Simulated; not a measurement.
All numbers below come from DFT PBE, scalar-relativistic, plane waves, PAW. All cells share a 420 eV cutoff and Γ-centred k meshes spaced at most about 0.3 Å⁻¹ (about 0.25 or finer for metals, 2π included). No spin polarisation in the final relaxations.

Temperature and zero-point effects are left out.

Two forms of Li were relaxed alike.

A.

```
CELL_PARAMETERS angstrom
6.80401 0.00000 0.00000
0.00000 6.80401 0.00000
0.00000 0.00000 2.78409
ATOMIC_POSITIONS crystal
Li 0.14408 0.35592 0.00000
Li 0.35592 0.85592 0.00000
Li 0.85592 0.64408 0.00000
Li 0.64408 0.14408 0.00000
Li 0.00000 0.00000 0.00000
Li 0.50000 0.50000 0.00000
```

B.

```
CELL_PARAMETERS angstrom
2.93725 0.00000 0.00000
-1.46862 2.54373 0.00000
0.00000 0.00000 2.71002
ATOMIC_POSITIONS crystal
Li 0.00000 0.00000 0.00000
```

Question: Which would you expect to be lower, and how large is the difference?

Answer: B is lower, by 143 meV/atom. A has space group P4/mbm (No. 127), 21.5 Å³/atom and no gap on its mesh; B has the simple hexagonal type, space group P6/mmm (No. 191), 20.2 Å³/atom and no gap. Counting all near atoms (those within 1.25 times the shortest distance at each site; a slash parts the counts of unlike sites), A has Li 5/6 and B has Li 8. The denser one is the lower, and pressure would at first widen the difference. Both come from invented guesses. A third cell relaxed alike, in C2/m, lies 68 meV/atom below the lower of the two. The part of the Crystallography Open Database at hand lists Li in space groups No. 166, 191, 194, 225, 229; sharing a group (P6/mmm) doesn't make a cell the listed structure.

Cells relaxed within their symmetry can be saddle points.

Time and hardware: 3 of the runs behind this (PBE cell relaxation; inputs of 3 to 8 atoms) took 33 s to 1.9 min of wall time each, on one thread of various Arm Neoverse and Intel Xeon processors. Launch command of the longest: `dft run input.yaml --threads 1 --pin off --max-ram 2048MiB --backend cpu --events-out ev --progress --plain --runs-dir out`. The hosts were shared with other jobs. The program was a development build.
